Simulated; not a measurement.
# KAlH₄ at a changed volume: Quadrupolar parameters

The cell is a Materials Project structure (computed, not necessarily an observed phase), relaxed with PBE at fixed cell and then changed (volume scaled by 1.06, ions relaxed).

Space group Pnma (No. 62); a = 8.9400, b = 5.8323, c = 7.4139 Å.

```csv
site,Wyckoff,site symmetry,x,y,z
K,4c,.m.,0.8218,0.7500,0.8380
Al,4c,.m.,0.5659,0.2500,0.8209
H9,8d,1,0.9212,0.9769,0.1910
H17,4c,.m.,0.7058,0.2500,0.9626
H21,4c,.m.,0.0957,0.7500,0.4224
```

One atom of each set is listed.

Computed with an electronic-structure code: DFT, PBE, plane waves and PAW, scalar-relativistic, 420 eV cutoff, Γ-centred 3×5×4 k-points, Fermi–Dirac smearing 0.02 eV.

V_zz is the principal component of the electric field gradient with the largest magnitude, η = (V_xx − V_yy)/V_zz and C_Q = eQV_zz/h.

41K: I = 3/2, Q = 73.40 mb; ²⁷Al: I = 5/2, Q = 146.6 mb; ²H: I = 1, Q = 2.858 mb. Quadrupole moments are those of Pyykkö's year-2017 table.

**Question.** What field gradients does the calculation give at each kind of site?

**Answer.** 

| site | atoms | first shell | V_zz (10²¹ V/m²) | η | C_Q (MHz) |
| --- | --- | --- | --- | --- | --- |
| K | 4 | 10 H at 2.69–3.23 Å | 0.53 | 0.79 | 0.941 |
| Al | 4 | 4 H at 1.63–1.64 Å | -0.48 | 0.52 | -1.72 |
| H9 | 8 | 1 Al at 1.64 Å; also 3 K at 2.80–3.06 Å | 0.84 | 0.03 | 0.058 |
| H17 | 4 | 1 Al at 1.63 Å; also 3 K at 2.79–3.23 Å | 0.87 | 0.03 | 0.060 |
| H21 | 4 | 1 Al at 1.63 Å; also 1 K at 2.69 Å | 0.98 | 0.00 | 0.068 |

At H9, H17 and H21 V_zz points along its bond to Al (within 2°) in each case.

Cost: the run behind this (24 atoms in its input) needed 1.9 min of wall time on one thread of Arm Neoverse V1, with a peak memory of 0.68 GiB. The command was `dft run input.yaml --threads 1 --pin off --max-ram 3072MiB --backend cpu --events-out ev --progress --plain --runs-dir out`. The host was shared with other jobs. The program was a development build.
